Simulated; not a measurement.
## TiW3C4 and its competing phases

Level of theory: DFT PBE, scalar-relativistic, plane waves, PAW. Settings: cutoff 420 eV, Γ-centred meshes spaced at most about 0.3 Å⁻¹, and about 0.25 Å⁻¹ or finer for metals (2π included), Gaussian smearing. Spin is collinear in cells that carry moments; the others ran without spin or lost their moments.

Energies over the elements count from the elements' standard structures at the same level, with no fitted energy shifts.

All energies are static (0 K, no zero-point motion). These runs have no spin–orbit coupling, which can matter for W. The reference form of C is held partly by dispersion forces, which this level lacks. The magnetic state reached may not be the lowest.

The competitors are the elements and 8 reference phases of this chemical system (from databases or known types: Ti2C, Ti3C2, Ti8C5, TiC, TiW, TiWC2, W2C, WC), relaxed at the same level; other known phases may be missing.

The candidate was reached from: Ti and W ordered on tungsten carbide sites.

Space group P-6m2 (No. 187). a = 2.940 Å, b = 2.940 Å, c = 11.303 Å, α = 90.00°, β = 90.00°, γ = 120.00°
| atom | site | symmetry | x | y | z |
| --- | --- | --- | --- | --- | --- |
| Ti | 1a | -6m2 | 0.0000 | 0.0000 | 0.0000 |
| W | 2g | 3m. | 0.0000 | 0.0000 | 0.7524 |
| W | 1b | -6m2 | 0.0000 | 0.0000 | 0.5000 |
| C | 2i | 3m. | 0.6667 | 0.3333 | 0.8712 |
| C | 2i | 3m. | 0.6667 | 0.3333 | 0.3755 |

The lowest competing mixture at this composition:

| phase | space group | source | share of atoms | ΔE_f (eV/atom) |
| --- | --- | --- | --- | --- |
| TiC | Fm-3m (No. 225) | textbook type | 0.2500 | -0.831 |
| WC | P-6m2 (No. 187) | Materials Project | 0.7500 | -0.145 |

Q: What are the hull's energy here, the candidate's formation energy and its margin?

A: The hull lies at -0.317 eV/atom, the weighted sum of the last column. The candidate has -0.146 eV/atom, which is 171 meV/atom above it (170 meV/atom from unrounded values). The candidate matches no cell in the subsets of the Crystallography Open Database and the Materials Project at hand. It is metastable at best. Whether it is a true minimum wasn't tested by phonons. It carries parallel moments up to 0.3 μB.
